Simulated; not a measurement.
All numbers below come from DFT PBE, scalar-relativistic, plane waves, PAW. Settings: cutoff 420 eV, Γ-centred meshes spaced at most about 0.3 Å⁻¹, and about 0.25 Å⁻¹ or finer for metals (2π included), Gaussian smearing. No spin polarisation.

Each guess is relaxed in cell and atoms at zero pressure, on a coarse mesh first where it starts far from rest and then on a converged one. The steps can't lower the symmetry of the start, but it can rise. Energies are static (0 K, no zero-point motion).

Two unrelaxed guesses for MoW5:

A.

Space group P-3m1 (No. 164). a = 2.911 Å, b = 2.911 Å, c = 14.260 Å, α = 90.00°, β = 90.00°, γ = 120.00°
```csv
atom,site,symmetry,x,y,z
Mo,1a,-3m.,0.0000,0.0000,0.0000
W,2d,3m.,0.3333,0.6667,0.8333
W,2d,3m.,0.6667,0.3333,0.6667
W,1b,-3m.,0.0000,0.0000,0.5000
```

B.

Space group P4/mmm (No. 123). a = 2.911 Å, b = 2.911 Å, c = 12.349 Å, α = 90.00°, β = 90.00°, γ = 90.00°
```
atom  site  symmetry       x       y       z
  Mo    1d     4/mmm  0.5000  0.5000  0.5000
   W    2g       4mm  0.0000  0.0000  0.6667
   W    2h       4mm  0.5000  0.5000  0.8333
   W    1a     4/mmm  0.0000  0.0000  0.0000
```

Question: Which guess leads to the lower structure, and by how much?

Answer: B ends lower, by 0.47 eV/atom. A: P-3m1 at 17.4 Å³/atom → P-3m1 at 16.4 Å³/atom; B: P4/mmm at 17.4 Å³/atom → P4/mmm at 16.1 Å³/atom. Counting all near atoms (those within 1.25 times the shortest distance at each site; a plus sign parts nearer from farther groups), the end of A has Mo 12, W 12 and the end of B has Mo 8+6, W 8+6. End of A. Conventional cell: a = 2.792 Å, c = 14.604 Å. Mo has 6 Mo at 2.79 Å and 6 W at 2.91 Å; W on a site of symmetry 3m is surrounded by 9 W at 2.79–2.92 Å and 3 Mo at 2.91 Å; around W on a second site of symmetry 3m lie 12 W at 2.79–2.93 Å; 1 more site not described. End of B. Conventional cell: a = 3.180 Å, c = 9.542 Å. Mo is surrounded by 8 W at 2.75 Å, 2 W at 3.18 Å and 4 Mo at 3.18 Å; W on a site of symmetry 4mm has 4 Mo at 2.75 Å, 4 W at 2.76 Å and 6 W at 3.17–3.19 Å; around W on a second site of symmetry 4mm lie 8 W at 2.76 Å, 1 Mo at 3.18 Å and 5 W at 3.18–3.19 Å; 1 more site not described.

Cells without such a test can be saddle points. Shaken at random and relaxed again, the end of B came back. These runs have no spin–orbit coupling, which can matter for W.
